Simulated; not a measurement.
The calculation used an electronic-structure code, DFT PBE, scalar-relativistic, plane waves, PAW. Settings: cutoff 420 eV, Γ-centred meshes spaced at most about 0.3 Å⁻¹ (2π included), Gaussian smearing. No spin polarisation.

Each guess is relaxed in cell and atoms at zero pressure, on a coarse mesh first where it starts far from rest and then on a converged one. The steps can't lower the symmetry of the start, but it can rise. Energies are static (0 K, no zero-point motion).

Two unrelaxed guesses for Ga₃BAs₄:

Guess 1.

```xyz
8
Lattice="3.8295 0.0000 0.0000 0.0000 3.8295 0.0000 0.0000 0.0000 10.8315" Properties=species:S:1:pos:R:3 pbc="T T T"
Ga    0.0000    0.0000    8.1236
Ga    0.0000    0.0000    2.7079
Ga    1.9148    1.9148    5.4158
B     1.9148    1.9148    0.0000
As    1.9148    0.0000    1.3539
As    0.0000    1.9148    4.0618
As    1.9148    0.0000    6.7697
As    0.0000    1.9148    9.4776
```

Guess 2.

```xyz
8
Lattice="5.4158 0.0000 0.0000 0.0000 5.4158 0.0000 0.0000 0.0000 5.4158" Properties=species:S:1:pos:R:3 pbc="T T T"
Ga    2.7079    0.0000    2.7079
Ga    2.7079    2.7079    0.0000
Ga    0.0000    2.7079    2.7079
B     0.0000    0.0000    0.0000
As    1.3539    4.0618    4.0618
As    1.3539    1.3539    1.3539
As    4.0618    4.0618    1.3539
As    4.0618    1.3539    4.0618
```

Problem. Which guess leads to the lower structure, and by how much?

Solution. Guess 2 ends lower, by 23 meV/atom. Guess 1: P-4m2 at 19.9 Å³/atom → P-4m2 at 21.0 Å³/atom; Guess 2: P-43m at 19.9 Å³/atom → P-43m at 20.9 Å³/atom. Counting As atoms around B and Ga (those within 1.25 times the shortest such distance or 1.15 times the sum of covalent radii), the end of guess 1 and the end of guess 2 both have Ga 4, B 4. End of guess 1. Conventional cell: a = 3.870 Å, c = 11.220 Å. Ga on a site of symmetry 2mm is surrounded by 4 As at 2.44–2.45 Å; around B lie 4 As at 2.24 Å; As on its first site is surrounded by 2 B at 2.24 Å and 2 Ga at 2.45 Å; 2 more sites not described. End of guess 2. Conventional cell: a = 5.512 Å. Ga is surrounded by 4 As at 2.47 Å; B is surrounded by 4 As at 2.17 Å; around As lie 1 B at 2.17 Å and 3 Ga at 2.47 Å.

Ends held by symmetry can be saddle points. Neither end is the lowest form computed: that has Ga and B ordered on zinc blende sites, space group I-42m (No. 121) and lies 41 meV/atom below the better end. Some structure types and database cells were kept out of the candidates from the start, so a known form may be missing.
